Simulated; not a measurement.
**Computed properties of BeSnSb2 (ordering on zincblende)**

All numbers come from a plane-wave code. These are computed values for a non-magnetic cell that may be hypothetical; none is a measurement.

The cell is an ordered 8-atom cell of BeSnSb2 on the zincblende lattice (R3m); cell and atoms were relaxed with r2SCAN. The symmetry is R3m (No. 160, trigonal); a = 4.283 Å, c = 43.491 Å in the conventional setting, 28.79 Å³ an atom. Be is surrounded by 4 Sb at 2.51–2.53 Å; Be is surrounded by 4 Sb at 2.51–2.52 Å; Sn is surrounded by 4 Sb at 2.84 Å; Sn is surrounded by 4 Sb at 2.83–2.97 Å; Sb is surrounded by 4 Be at 2.51–2.52 Å; Sb is surrounded by 3 Be at 2.51 Å and 1 Sn at 2.84 Å; Sb is surrounded by 4 Sn at 2.84–2.97 Å; Sb is surrounded by 1 Be at 2.53 Å and 3 Sn at 2.83 Å.

```
Be Sn Sb
1.0
     2.14161    1.23646   14.49704
    -2.14161    1.23646   14.49704
     0.00000   -2.47292   14.49704
Be Sn Sb
2 2 4
Direct
  0.98891 0.98891 0.98891
  0.25394 0.25394 0.25394
  0.51227 0.51227 0.51227
  0.74509 0.74509 0.74509
  0.31186 0.31186 0.31186
  0.57749 0.57749 0.57749
  0.81342 0.81342 0.81342
  0.04702 0.04702 0.04702
```

Relaxed lattice by functional, symmetry kept:

| functional | k mesh | a (Å) | c (Å) | volume (Å³/atom) |
| --- | --- | --- | --- | --- |
| PBE | 6×6×6 | 4.284 | 44.332 | 29.36 |
| r2SCAN | 6×6×6 | 4.283 | 43.491 | 28.79 |

Band edges at fixed r2SCAN geometry:
```json
{"level": "PBE", "k mesh": "8×8×8", "gap (eV)": "none (overlap 0.83)", "kind": "–", "edges": "–", "least direct gap (eV)": "–"}
{"level": "PBE+SOC", "k mesh": "8×8×8", "gap (eV)": "none (overlap 0.94)", "kind": "–", "edges": "–", "least direct gap (eV)": "–"}
{"level": "r2SCAN", "k mesh": "8×8×8", "gap (eV)": "none (overlap 0.77)", "kind": "–", "edges": "–", "least direct gap (eV)": "–"}
```
All runs use a smearing of 0.02 eV.
Wave cutoffs: 420 eV, 500 eV (r2SCAN).

With r2SCAN the bands overlap by 0.77 eV (counted from 1, band 46 peaks at Γ and band 47 bottoms out at F): no gap. With PBE+SOC the bands overlap by 0.94 eV (counted from 1, band 92 peaks at Γ–T (0.75 of the way from Γ) and band 93 bottoms out at F): no gap.

No level opens a gap, but no hybrid is among them, and semilocal functionals can close a real gap.

Only the levels marked +SOC include spin-orbit coupling.

Where bands overlap the cell is a metal at that level, and these k meshes limit energies, forces and stress.

Time and hardware: 5 timed runs behind this (inputs of 8 atoms) needed 58 s to 7.1 min of wall time each (median 2.2 min), on 2 threads of AMD EPYC 7R13 (Zen 3), plus one NVIDIA H100 GPU for one of the runs. Of these: PBE band structure, 58 s on 2 threads; r2SCAN single point, 81 s on 2 threads; PBE relaxation, 3.2 min on 2 threads; r2SCAN relaxation, 7.1 min on 2 threads. Launch command of the longest: `dft run input.yaml --threads 2 --pin off --max-ram 29491MiB --backend cpu --events-out ev --progress --plain --runs-dir out`. This isn't a like-for-like benchmark. The hosts were shared, and the program was a development build.
